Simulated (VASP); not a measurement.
# Sr3Ti4O11 in VASP: relaxation of the atoms with LDA

Aim: the relaxation of the atoms of Sr3Ti4O11 with LDA.

Program: VASP 6.6.1. These are calculated values, not measurements. Logs are shortened: lines on timing, memory, paths and dates and some standing lists are left out, and cuts for length are marked.

### Step 1. The slab as given

The cell holds a slab with vacuum, 18 atoms: a = 3.905 Å, b = 3.905 Å, c = 23.715 Å, α = 90.00°, β = 90.00°, γ = 90.00°.

### Step 2. Relaxation of the atoms, LDA

File INCAR:

```
SYSTEM = Sr3Ti4O11
  PREC = Accurate
  ENCUT = 450
  EDIFF = 1E-6
  ISMEAR = -1
  SIGMA = 0.05
  LREAL = .False.
  LASPH = .True.
  NELM = 80
  ALGO = Normal
  ISIF = 2
  LWAVE = .False.
  LCHARG = .False.
  GGA = CA
  IBRION = 2
  NSW = 40
  EDIFFG = -0.005
```

File KPOINTS:

```
regular mesh
0
Gamma
  6 6 1
  0 0 0
```

File POSCAR:

```
Sr3Ti4O11
1.0
    3.9050000000      0.0000000000      0.0000000000
    0.0000000000      3.9050000000      0.0000000000
    0.0000000000      0.0000000000     23.7150000000
Ti O Sr
4 11 3
Direct
    0.5000000000      0.5000000000      0.2530044276
    0.5000000000      0.5000000000      0.4176681425
    0.5000000000      0.5000000000      0.5823318575
    0.5000000000      0.5000000000      0.7469955724
    0.5000000000      0.0000000000      0.2530044276
    0.0000000000      0.5000000000      0.2530044276
    0.5000000000      0.5000000000      0.3353362851
    0.5000000000      0.0000000000      0.4176681425
    0.0000000000      0.5000000000      0.4176681425
    0.5000000000      0.5000000000      0.5000000000
    0.5000000000      0.0000000000      0.5823318575
    0.0000000000      0.5000000000      0.5823318575
    0.5000000000      0.5000000000      0.6646637149
    0.5000000000      0.0000000000      0.7469955724
    0.0000000000      0.5000000000      0.7469955724
    0.0000000000      0.0000000000      0.3353362851
    0.0000000000      0.0000000000      0.5000000000
    0.0000000000      0.0000000000      0.6646637149
```

Potentials or basis: VASP PAW LDA potentials, release 64 (Ti_sv, O, Sr_sv).

Run with:

```sh
$ cat potpaw_LDA.64/Ti_sv/POTCAR potpaw_LDA.64/O/POTCAR potpaw_LDA.64/Sr_sv/POTCAR > POTCAR
$ mpirun -np 1 vasp_std > vasp.out
```

OUTCAR:

```text
SYSTEM = Sr3Ti4O11
   PREC = Accurate
   ENCUT = 450
   EDIFF = 1E-6
   ISMEAR = -1
   LREAL = .False.
   LASPH = .True.
   NELM = 80
   ISIF = 2
   GGA = CA
   IBRION = 2
   NSW = 40
   EDIFFG = -0.005

 ion  position               nearest neighbor table
   1  0.500  0.500  0.253-   5 1.95   6 1.95   5 1.95   6 1.95   7 1.95  16 3.38  16 3.38  16 3.38
                            16 3.38
   2  0.500  0.500  0.418-   7 1.95   8 1.95   9 1.95   8 1.95   9 1.95  10 1.95  16 3.38  16 3.38
                            16 3.38  16 3.38  17 3.38  17 3.38  17 3.38  17 3.38
   3  0.500  0.500  0.582-  13 1.95  12 1.95  11 1.95  11 1.95  12 1.95  10 1.95  18 3.38  18 3.38
                            18 3.38  18 3.38  17 3.38  17 3.38  17 3.38  17 3.38
   4  0.500  0.500  0.747-  14 1.95  15 1.95  14 1.95  15 1.95  13 1.95  18 3.38  18 3.38  18 3.38
                            18 3.38
   5  0.500  0.000  0.253-   1 1.95   1 1.95  16 2.76  16 2.76
   6  0.000  0.500  0.253-   1 1.95   1 1.95  16 2.76  16 2.76
   7  0.500  0.500  0.335-   2 1.95   1 1.95  16 2.76  16 2.76  16 2.76  16 2.76
   8  0.500  0.000  0.418-   2 1.95   2 1.95  16 2.76  16 2.76  17 2.76  17 2.76
   9  0.000  0.500  0.418-   2 1.95   2 1.95  16 2.76  16 2.76  17 2.76  17 2.76
  10  0.500  0.500  0.500-   2 1.95   3 1.95  17 2.76  17 2.76  17 2.76  17 2.76
  11  0.500  0.000  0.582-   3 1.95   3 1.95  18 2.76  18 2.76  17 2.76  17 2.76
  12  0.000  0.500  0.582-   3 1.95   3 1.95  18 2.76  18 2.76  17 2.76  17 2.76
  13  0.500  0.500  0.665-   3 1.95   4 1.95  18 2.76  18 2.76  18 2.76  18 2.76
  14  0.500  0.000  0.747-   4 1.95   4 1.95  18 2.76  18 2.76
  15  0.000  0.500  0.747-   4 1.95   4 1.95  18 2.76  18 2.76
  16  0.000  0.000  0.335-   8 2.76   9 2.76   9 2.76   8 2.76   7 2.76   7 2.76   7 2.76   7 2.76
                             5 2.76   6 2.76   6 2.76   5 2.76   2 3.38   2 3.38   2 3.38   2 3.38
  17  0.000  0.000  0.500-  10 2.76  10 2.76  10 2.76  10 2.76  12 2.76   9 2.76   9 2.76  12 2.76
                             8 2.76   8 2.76  11 2.76  11 2.76   2 3.38   3 3.38   3 3.38   3 3.38
  18  0.000  0.000  0.665-  11 2.76  12 2.76  12 2.76  11 2.76  13 2.76  13 2.76  13 2.76  13 2.76
                            14 2.76  15 2.76  14 2.76  15 2.76   3 3.38   3 3.38   3 3.38   3 3.38

  LATTYP: Found a simple tetragonal cell.
 ALAT       =     3.9050000000
 C/A-ratio  =     6.0729833547

  Lattice vectors:

 A1 = (   3.9050000000,   0.0000000000,   0.0000000000)
 A2 = (   0.0000000000,   3.9050000000,   0.0000000000)
 A3 = (   0.0000000000,   0.0000000000,  23.7150000000)

Analysis of symmetry for initial positions (statically):
=====================================================================
 Subroutine PRICEL returns:
 Original cell was already a primitive cell.

 Routine SETGRP: Setting up the symmetry group for a
 simple tetragonal supercell.

 Subroutine GETGRP returns: Found 16 space group operations
 (whereof 16 operations were pure point group operations)
 out of a pool of 16 trial point group operations.

The static configuration has the point symmetry D_4h.

Analysis of symmetry for dynamics (positions and initial velocities):
=====================================================================
 Subroutine PRICEL returns:
 Original cell was already a primitive cell.

 Routine SETGRP: Setting up the symmetry group for a
 simple tetragonal supercell.

 Subroutine GETGRP returns: Found 16 space group operations
 (whereof 16 operations were pure point group operations)
 out of a pool of 16 trial point group operations.

The dynamic configuration has the point symmetry D_4h.

 Subroutine INISYM returns: Found 16 space group operations
 (whereof 16 operations are pure point group operations),
 and found     1 'primitive' translations

----------------------------------------------------------------------------------------

                                     Primitive cell

  volume of cell :     361.6306

  direct lattice vectors                    reciprocal lattice vectors
     3.905000000  0.000000000  0.000000000     0.256081946  0.000000000  0.000000000
     0.000000000  3.905000000  0.000000000     0.000000000  0.256081946  0.000000000
     0.000000000  0.000000000 23.715000000     0.000000000  0.000000000  0.042167405

  length of vectors
     3.905000000  3.905000000 23.715000000     0.256081946  0.256081946  0.042167405

  position of ions in fractional coordinates (direct lattice)
     0.500000000  0.500000000  0.253004428
     0.500000000  0.500000000  0.417668142
     0.500000000  0.500000000  0.582331858
     0.500000000  0.500000000  0.746995572
     0.500000000  0.000000000  0.253004428
     0.000000000  0.500000000  0.253004428
[... 10 lines left out ...]
     0.000000000  0.000000000  0.500000000
     0.000000000  0.000000000  0.664663715

  ion indices of the primitive-cell ions
   primitive index   ion index
                 1           1
                 2           2
                 3           3
                 4           4
                 5           5
                 6           6
[... 10 lines left out ...]
                17          17
                18          18

----------------------------------------------------------------------------------------

 KPOINTS: regular mesh

Automatic generation of k-mesh.
 Grid dimensions read from file:
 generate k-points for:    6    6    1

 Generating k-lattice:

  Cartesian coordinates                     Fractional coordinates (reciprocal lattice)
     0.042680324  0.000000000  0.000000000     0.166666667  0.000000000  0.000000000
     0.000000000  0.042680324  0.000000000     0.000000000  0.166666667  0.000000000
     0.000000000  0.000000000  0.042167405     0.000000000  0.000000000  1.000000000

  Length of vectors
     0.042680324  0.042680324  0.042167405

  Shift w.r.t. Gamma in fractional coordinates (k-lattice)
     0.000000000  0.000000000  0.000000000

 Subroutine IBZKPT returns following result:
 ===========================================

 Found     10 irreducible k-points:

 Following reciprocal coordinates:
            Coordinates               Weight
  0.000000  0.000000  0.000000      1.000000
  0.166667  0.000000  0.000000      4.000000
  0.333333  0.000000  0.000000      4.000000
  0.500000  0.000000  0.000000      2.000000
  0.166667  0.166667  0.000000      4.000000
  0.333333  0.166667  0.000000      8.000000
  0.500000  0.166667  0.000000      4.000000
  0.333333  0.333333  0.000000      4.000000
  0.500000  0.333333  0.000000      4.000000
  0.500000  0.500000  0.000000      1.000000
   k-points           NKPTS =     10   k-points in BZ     NKDIM =     10   number of bands    NBANDS=     86
   number of dos      NEDOS =    301   number of ions     NIONS =     18
   total plane-waves  NPLWV = 131712
   dimension x,y,z NGX =    28 NGY =   28 NGZ =  168
   dimension x,y,z NGXF=    56 NGYF=   56 NGZF=  336
   ions per type =               4  11   3
   NGX,Y,Z   is equivalent  to a cutoff of  11.92, 11.92, 11.78 a.u.
   NGXF,Y,Z  is equivalent  to a cutoff of  23.84, 23.84, 23.55 a.u.
 SYSTEM =  Sr3Ti4O11
   PREC   = accura    normal or accurate (medium, high low for compatibility)
   ISTART =      0    job   : 0-new  1-cont  2-samecut
   ICHARG =      2    charge: 1-file 2-atom 10-const
   ISPIN  =      1    spin polarized calculation?
   LNONCOLLINEAR =      F non collinear calculations
   LSORBIT =      F    spin-orbit coupling
   LASPH  =      T    aspherical Exc in radial PAW
   ENCUT  =  450.0 eV  33.07 Ry    5.75 a.u.   6.75  6.75 41.02*2*pi/ulx,y,z
   NELM   =     80;   NELMIN=  2; NELMDL= -5     # of ELM steps
   EDIFF  = 0.1E-05   stopping-criterion for ELM
   LREAL  =      F    real-space projection
   EDIFFG = -.5E-02   stopping-criterion for IOM
   NSW    =     40    number of steps for IOM
   IBRION =      2    ionic relax: 0-MD 1-quasi-New 2-CG
   NFREE  =      1    steps in history (QN), initial steepest desc. (CG)
   ISIF   =      2    stress and relaxation
   ISYM   =      2    0-nonsym 1-usesym 2-fastsym
   POTIM  = 0.5000    time-step for ionic-motion
   TEBEG  =    0.0;   TEEND  =   0.0 temperature during run
   PSTRESS=    0.0 pullay stress
   NELECT =     144.0000    total number of electrons
   NUPDOWN=      -1.0000    fix difference up-down
   EMIN   =  10.00;   EMAX   =-10.00  energy-range for DOS
   EFERMI =   0.00;   METHOD = LEGACY
   ISMEAR =    -1;   SIGMA  =   0.05  broadening in eV -4-tet -1-fermi 0-gaus
   EFERMI_NEDOS =   21; number of points for ismear=-14 and -15
   IALGO  =     38    algorithm
   IMIX   =      4    mixing-type and parameters
     AMIX     =   0.40;   BMIX     =  1.00
     AMIX_MAG =   1.60;   BMIX_MAG =  1.00
  volume/ion in A,a.u.               =      20.09       135.58
  Fermi-wavevector in a.u.,A,eV,Ry     =   1.204409  2.276003 19.736619  1.450601
  Thomas-Fermi vector in A             =   2.340135
   LORBIT       =      0    0 simple, 1 ext, 2 COOP (PROOUT), +10 PAW based schemes
   GGA     = CA    functional components
   LHFCALC =     F    Hartree Fock is set to
   AEXX    =    0.0000 exact exchange contribution
   IVDW    =     0    specifies the selected vdW correction
   LEPSILON=     F    determine dielectric tensor
   LRPA    =     F    only Hartree local field effects (RPA)
 conjugate gradient relaxation of ions
 non-spin polarized calculation
  energy-cutoff  :      450.00
  volume of cell :      361.63
 maximum number of plane-waves:      7862
 NGX is ok and might be reduce to    28
   NGX = 13   NGY = 13   NGZ = 83

--------------------------------------- Ionic step        1  -------------------------------------------

 number of electron     144.0000057 magnetization

 Free energy of the ion-electron system (eV)
  ---------------------------------------------------
  ext. energy  EPLUGINS =         0.00000000
  ---------------------------------------------------
  free energy    TOTEN  =      -158.99007923 eV

  energy without entropy =     -158.99005514  energy(sigma->0) =     -158.99006718

------------------------ aborting loop because EDIFF is reached ----------------------------------------

  FORCE on cell =-STRESS in cart. coord.  units (eV):
  Direction    XX          YY          ZZ          XY          YZ          ZX
  --------------------------------------------------------------------------------------
  -------------------------------------------------------------------------------------
  Total      -17.1601432    -17.1601432    -14.4215797      0.0000000      0.0000000     -0.0000000
  in kB      -76.0267253    -76.0267253    -63.8937255      0.0000000      0.0000000     -0.0000000
  external PRESSURE =     -71.9823921 kB  Pullay stress =       0.0000000 kB
[... 137 lines left out ...]
  FREE ENERGIE OF THE ION-ELECTRON SYSTEM (eV)
  ---------------------------------------------------
  free  energy   TOTEN  =      -159.2371661233 eV

  energy  without entropy=     -159.2347958869  energy(sigma->0) =     -159.23598101

[... ionic steps 4 to 23 ...]

--------------------------------------- Ionic step       24  -------------------------------------------

 number of electron     144.0000056 magnetization

------------------------ aborting loop because EDIFF is reached ----------------------------------------
[... 99 lines left out ...]
--------------------------------------- Ionic step       26  -------------------------------------------

 number of electron     144.0000057 magnetization

 Free energy of the ion-electron system (eV)
  ---------------------------------------------------
  ext. energy  EPLUGINS =         0.00000000
  ---------------------------------------------------
  free energy    TOTEN  =      -159.47371407 eV

  energy without entropy =     -159.47371080  energy(sigma->0) =     -159.47371243

 E-fermi :   0.7801     XC(G=0):  -7.3646

 val. band max:        0.2466346289   @ k =   0.5000   0.5000   0.0000
 cond. band min:       1.3310610950   @ k =   0.0000   0.0000   0.0000
 fundamental gap:      1.0844264661
 Fermi energy:         0.7801123834

 k-point     1 :       0.0000    0.0000    0.0000
  band No.  band energies     occupation
      1     -56.2176      2.00000
      2     -56.2163      2.00000
      3     -56.0089      2.00000
      4     -56.0089      2.00000
      5     -33.0770      2.00000
      6     -32.9995      2.00000
[... 859 lines left out ...]
     83       4.0412      0.00000
     84       4.2149      0.00000
 [bands above 84 left out]

------------------------ aborting loop because EDIFF is reached ----------------------------------------

  FORCE on cell =-STRESS in cart. coord.  units (eV):
  Direction    XX          YY          ZZ          XY          YZ          ZX
  --------------------------------------------------------------------------------------
  -------------------------------------------------------------------------------------
  Total      -12.7467181    -12.7467181     -1.7006380      0.0000000      0.0000000      0.0000000
  in kB      -56.4733768    -56.4733768     -7.5345488      0.0000000      0.0000000      0.0000000
  external PRESSURE =     -40.1604341 kB  Pullay stress =       0.0000000 kB
[... 33 lines left out ...]
  FREE ENERGIE OF THE ION-ELECTRON SYSTEM (eV)
  ---------------------------------------------------
  free  energy   TOTEN  =      -159.4737140707 eV

  energy  without entropy=     -159.4737107965  energy(sigma->0) =     -159.47371243

 reached required accuracy - stopping structural energy minimisation
```

It took 51 min on 1 thread of Intel Xeon Platinum 8559C (Emerald Rapids), shared host; peak memory 0.44 GiB.

Results:

```yaml
Free_energy: -159.4737 eV
Energy_gained_by_relaxing: 26.9 meV/atom
Ionic_steps: 26
Largest_force_after_relaxing: 0.004 eV/Å
Band_gap_on_the_k_mesh: 1.08 eV, indirect (least direct gap 1.78 eV)
```

Forces on the atoms (eV/Å):
```
Ti   0.000  0.000 -0.004
Ti   0.000  0.000  0.002
Ti   0.000  0.000 -0.002
Ti   0.000  0.000  0.004
O    0.000  0.000 -0.002
O    0.000  0.000 -0.002
O    0.000  0.000 -0.004
O    0.000  0.000  0.001
O    0.000  0.000  0.001
O    0.000  0.000  0.000
O    0.000  0.000 -0.001
O    0.000  0.000 -0.001
O    0.000  0.000  0.004
O    0.000  0.000  0.002
O    0.000  0.000  0.002
Sr   0.000  0.000 -0.001
Sr   0.000  0.000  0.000
Sr   0.000  0.000  0.001
```

The path:
```csv
step,energy change (eV),largest force (eV/Å),pressure (GPa)
1,0.0000,2.3143,-7.20
2,-0.2041,1.7477,-5.88
3,-0.2471,0.9370,-6.33
4,-0.3671,0.4549,-5.92
5,-0.3833,0.7253,-5.66
6,-0.4309,0.4457,-5.22
7,-0.4318,0.2990,-5.28
8,-0.4486,0.1489,-5.09
9,-0.4498,0.1844,-5.02
10,-0.4549,0.1883,-4.92
11,-0.4604,0.5080,-4.70
12,-0.4618,0.4876,-4.68
13,-0.4658,0.4279,-4.66
14,-0.4723,0.3059,-4.58
15,-0.4797,0.1259,-4.43
16,-0.4805,0.2083,-4.36
17,-0.4817,0.1450,-4.29
18,-0.4824,0.0946,-4.09
19,-0.4825,0.0838,-4.14
20,-0.4828,0.0688,-4.12
21,-0.4833,0.0580,-4.07
22,-0.4834,0.0715,-4.06
23,-0.4835,0.0332,-4.02
24,-0.4835,0.0251,-4.02
25,-0.4836,0.0144,-4.02
26,-0.4836,0.0040,-4.02
```

Final structure:
```yaml
crystal:
  lattice:
    - [3.90500, 0.00000, 0.00000]
    - [0.00000, 3.90500, 0.00000]
    - [0.00000, 0.00000, 23.71500]
  atoms:
    - { symbol: Ti, position: [0.50000, 0.50000, 0.26170] }
    - { symbol: Ti, position: [0.50000, 0.50000, 0.41988] }
    - { symbol: Ti, position: [0.50000, 0.50000, 0.58012] }
    - { symbol: Ti, position: [0.50000, 0.50000, 0.73830] }
    - { symbol: O, position: [0.50000, 0.00000, 0.25894] }
    - { symbol: O, position: [0.00000, 0.50000, 0.25894] }
    - { symbol: O, position: [0.50000, 0.50000, 0.33805] }
    - { symbol: O, position: [0.50000, 0.00000, 0.41935] }
    - { symbol: O, position: [0.00000, 0.50000, 0.41935] }
    - { symbol: O, position: [0.50000, 0.50000, 0.50000] }
    - { symbol: O, position: [0.50000, 0.00000, 0.58066] }
    - { symbol: O, position: [0.00000, 0.50000, 0.58066] }
    - { symbol: O, position: [0.50000, 0.50000, 0.66195] }
    - { symbol: O, position: [0.50000, 0.00000, 0.74106] }
    - { symbol: O, position: [0.00000, 0.50000, 0.74106] }
    - { symbol: Sr, position: [0.00000, 0.00000, 0.33276] }
    - { symbol: Sr, position: [0.00000, 0.00000, 0.50000] }
    - { symbol: Sr, position: [0.00000, 0.00000, 0.66724] }
```

Caveat: the cutoff is under 1.25 times the usual one of these potentials, so pressure, stress and relaxed cells hold a basis-set (Pulay) error. Expect the measured gap to be larger: semilocal functionals such as LDA lack the derivative discontinuity.
